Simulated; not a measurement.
# Mo2WS6: vibrational free energy, entropy and heat capacity

Theory: DFT PBE, scalar-relativistic, plane waves, PAW. Cutoff 420 eV, 12×12×2 k-points (Γ-centred), fixed occupations. No spin polarisation. Phonons by linear response, acoustic sum rule imposed.

Equilibrium structure at this level:
```xyz
9
Lattice="3.1858 0.0000 0.0000 -1.5929 2.7590 0.0000 0.0000 0.0000 23.3566" Properties=species:S:1:pos:R:3 pbc="T T T"
Mo    0.0000    0.0000   15.5664
Mo    0.0000    0.0000    7.7902
W     0.0000    0.0000    0.0000
S     0.0000    1.8393   17.1288
S     0.0000    1.8393    1.5718
S     0.0000    1.8393    9.3526
S     0.0000    1.8393   21.7848
S     0.0000    1.8393    6.2279
S     0.0000    1.8393   14.0040
```

The cell was found from a structure generator's guess, not taken from experiment. Spin–orbit coupling is left out, which matters for heavy elements. The q mesh is coarse, so values between its points are rough. No dispersion correction is applied, so modes and constants that involve weak contacts between layers, chains or molecules come out too soft.

Force constants from linear response on a 3×3×1 q mesh, interpolated to a fine mesh.

Phonon density of states, in bins of 10 cm⁻¹:
```json
{"bin centre (cm⁻¹)": "-5", "share of modes (%)": "0.0"}
{"bin centre (cm⁻¹)": "5", "share of modes (%)": "0.1"}
{"bin centre (cm⁻¹)": "15", "share of modes (%)": "0.2"}
{"bin centre (cm⁻¹)": "25", "share of modes (%)": "0.4"}
{"bin centre (cm⁻¹)": "35", "share of modes (%)": "0.5"}
{"bin centre (cm⁻¹)": "45", "share of modes (%)": "0.6"}
{"bin centre (cm⁻¹)": "55", "share of modes (%)": "0.7"}
{"bin centre (cm⁻¹)": "65", "share of modes (%)": "0.8"}
{"bin centre (cm⁻¹)": "75", "share of modes (%)": "0.9"}
{"bin centre (cm⁻¹)": "85", "share of modes (%)": "1.1"}
{"bin centre (cm⁻¹)": "95", "share of modes (%)": "1.2"}
{"bin centre (cm⁻¹)": "105", "share of modes (%)": "1.4"}
{"bin centre (cm⁻¹)": "115", "share of modes (%)": "1.7"}
{"bin centre (cm⁻¹)": "125", "share of modes (%)": "2.2"}
{"bin centre (cm⁻¹)": "135", "share of modes (%)": "3.6"}
{"bin centre (cm⁻¹)": "145", "share of modes (%)": "2.4"}
{"bin centre (cm⁻¹)": "155", "share of modes (%)": "2.7"}
{"bin centre (cm⁻¹)": "165", "share of modes (%)": "3.8"}
{"bin centre (cm⁻¹)": "175", "share of modes (%)": "3.0"}
{"bin centre (cm⁻¹)": "185", "share of modes (%)": "0.7"}
{"bin centre (cm⁻¹)": "195", "share of modes (%)": "0.5"}
{"bin centre (cm⁻¹)": "205", "share of modes (%)": "0.8"}
{"bin centre (cm⁻¹)": "215", "share of modes (%)": "1.6"}
{"bin centre (cm⁻¹)": "225", "share of modes (%)": "2.3"}
{"bin centre (cm⁻¹)": "235", "share of modes (%)": "0.0"}
{"bin centre (cm⁻¹)": "245", "share of modes (%)": "0.0"}
{"bin centre (cm⁻¹)": "255", "share of modes (%)": "0.0"}
{"bin centre (cm⁻¹)": "265", "share of modes (%)": "0.0"}
{"bin centre (cm⁻¹)": "275", "share of modes (%)": "0.7"}
{"bin centre (cm⁻¹)": "285", "share of modes (%)": "2.1"}
{"bin centre (cm⁻¹)": "295", "share of modes (%)": "3.5"}
{"bin centre (cm⁻¹)": "305", "share of modes (%)": "3.4"}
{"bin centre (cm⁻¹)": "315", "share of modes (%)": "4.4"}
{"bin centre (cm⁻¹)": "325", "share of modes (%)": "5.9"}
{"bin centre (cm⁻¹)": "335", "share of modes (%)": "7.6"}
{"bin centre (cm⁻¹)": "345", "share of modes (%)": "6.1"}
{"bin centre (cm⁻¹)": "355", "share of modes (%)": "6.6"}
{"bin centre (cm⁻¹)": "365", "share of modes (%)": "7.1"}
{"bin centre (cm⁻¹)": "375", "share of modes (%)": "3.4"}
{"bin centre (cm⁻¹)": "385", "share of modes (%)": "3.9"}
{"bin centre (cm⁻¹)": "395", "share of modes (%)": "7.6"}
{"bin centre (cm⁻¹)": "405", "share of modes (%)": "2.4"}
{"bin centre (cm⁻¹)": "415", "share of modes (%)": "0.6"}
{"bin centre (cm⁻¹)": "425", "share of modes (%)": "0.5"}
{"bin centre (cm⁻¹)": "435", "share of modes (%)": "0.4"}
{"bin centre (cm⁻¹)": "445", "share of modes (%)": "0.3"}
{"bin centre (cm⁻¹)": "455", "share of modes (%)": "0.2"}
```

Task: Give the zero-point energy per atom.

Result: 52.2 meV.

Task: How large are the vibrational entropy and heat capacity at 300 K?

Result: S = 2.69 k_B and C_V = 2.54 k_B per atom, 85 % of the Dulong–Petit value.

Task: Tabulate them against temperature.

Result:
| T (K) | F_vib (meV/atom) | S (k_B/atom) | C_V (k_B/atom) |
| --- | --- | --- | --- |
| 100 | 50.3 | 0.63 | 1.05 |
| 200 | 40.1 | 1.74 | 2.12 |
| 300 | 20.8 | 2.69 | 2.54 |
| 400 | -5.7 | 3.45 | 2.73 |
| 500 | -38.2 | 4.07 | 2.82 |
| 600 | -75.6 | 4.59 | 2.87 |
| 700 | -117.1 | 5.03 | 2.91 |
| 800 | -162.2 | 5.42 | 2.93 |
| 900 | -210.4 | 5.77 | 2.94 |
| 1000 | -261.5 | 6.08 | 2.95 |

The PBE phonon run behind this needed 40 min of wall time on 4 threads of Arm Neoverse N1, with a peak memory of 3.6 GiB. Command: `dft run input.yaml --threads 4 --pin off --max-ram 8192MiB --backend cpu --events-out ev --progress --plain --runs-dir out`. The host was shared, and the program was a development build.
